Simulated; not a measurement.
# Electric field gradients in AlGaSbN

These are results of DFT PBE, scalar-relativistic, plane waves, PAW, not measurements. Settings: 420 eV plane-wave cutoff, Γ-centred 12×12×8 mesh, Fermi-Dirac smearing of 0.15 eV. No spin polarisation.

Equilibrium structure at this level:
```
CELL_PARAMETERS angstrom
3.19789 0.00000 0.00000
0.00000 4.08369 0.00000
0.00000 0.00000 5.84530
ATOMIC_POSITIONS crystal
Al 0.50000 0.50000 0.41304
Ga 0.00000 0.00000 0.12561
Sb 0.50000 0.00000 0.71682
N 0.00000 0.50000 0.24453
```

The cell was built by swapping an element in a database structure (itself possibly hypothetical) and relaxing; it need not be the stable form of this composition. In a metal these results depend on the k mesh and the smearing. Spin–orbit coupling is left out, which matters for gradients at heavy nuclei.

Question: Give V_zz (10²¹ V/m²) and the asymmetry η at each distinct site.

Answer:
| atom | V_zz | η |
| --- | --- | --- |
| Al (atom 1) | -3.75 | 0.87 |
| Ga (atom 2) | -5.97 | 0.27 |
| Sb (atom 3) | -31.24 | 0.90 |
| N (atom 4) | 5.74 | 0.05 |

Cost: 1 run of about 0.69 core-minutes, on Intel Xeon Platinum 8259CL (Skylake/Cascade Lake) (shared hosts).